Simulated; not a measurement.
The elements of this relaxed trial crystal are hidden behind letters.

```
lattice vectors (Å)
   4.1598    0.0000    0.0000
   0.0000    4.1598    0.0000
   0.0000    0.0000    8.1959
fractional positions
X 0.0000 0.5000 0.7726
X 0.5000 0.0000 0.2274
Z 0.0000 0.5000 0.3879
Z 0.5000 0.0000 0.6121
Q 0.0000 0.0000 0.0000
Q 0.5000 0.5000 0.0000
```

The calculation used DFT PBE, scalar-relativistic, plane waves, PAW, and for the lanthanide a 4f-in-core norm-conserving potential. Settings of the last relaxation (6-atom cell): 690 eV, 10×10×6 k points, Gaussian smearing of 0.10 eV, no spin polarisation.

```
Space group                                : P4/nmm (No. 129)
Conventional cell                          : a = 4.160 Å, c = 8.196 Å
Volume per atom                            : 23.64 Å³
Density                                    : 9.48 g/cm³
Energy over the elements                   : −1.00 eV/atom
Gap on the 10×10×6 mesh of the 6-atom cell : 0 eV (a metal)
```

Energies are uncorrected and count from the elements' standard states at the same level.

Question: X is a lanthanide, Z is a d-block element of period 6 and Q is a p-block element of period 3. Which elements are they?

Answer: X = Tm, Z = Hg, Q = Cl, so the formula is TmHgCl. Density times volume gives a mean mass of 9.48 × 23.64/1.6605 = 135.0 u per atom, and this set has 135.0 u. Around Tm lie 4 Cl at 2.79 Å, 5 Hg at 3.15–3.22 Å and 4 Tm at 4.16 Å; around Hg lie 5 Tm at 3.15–3.22 Å and 4 Hg at 3.47 Å; Cl has 4 Tm at 2.79 Å and 4 Cl at 2.94 Å. Other sets within the hints have nearly the same mass, so mass alone doesn't settle it; this one was computed.

These runs have no spin–orbit coupling, which can matter for Hg. A structure relaxed within its symmetry needn't be a true minimum.

The lanthanide is trivalent by construction, without f bands, f moments or other valences. The reference runs of the other elements, and any phases without the lanthanide, used 420 eV, which shifts energies against them by under 10 meV/atom. The lanthanide's reference is the lowest of its hcp, dhcp and fcc cells.

Wall times with 6 atoms in the input, where recorded: PBE single point, 21 s; PBE cell relaxation (2 runs), 1.8 to 8.5 min each. They ran on one thread of Intel Xeon at 2.5 GHz (Skylake/Cascade Lake). Launch command: `dft run input.yaml --threads 1 --pin off --max-ram 2560MiB --backend cpu --events-out ev --progress --plain --runs-dir out`. This isn't a like-for-like benchmark. The hosts were shared, and the program was a development build.
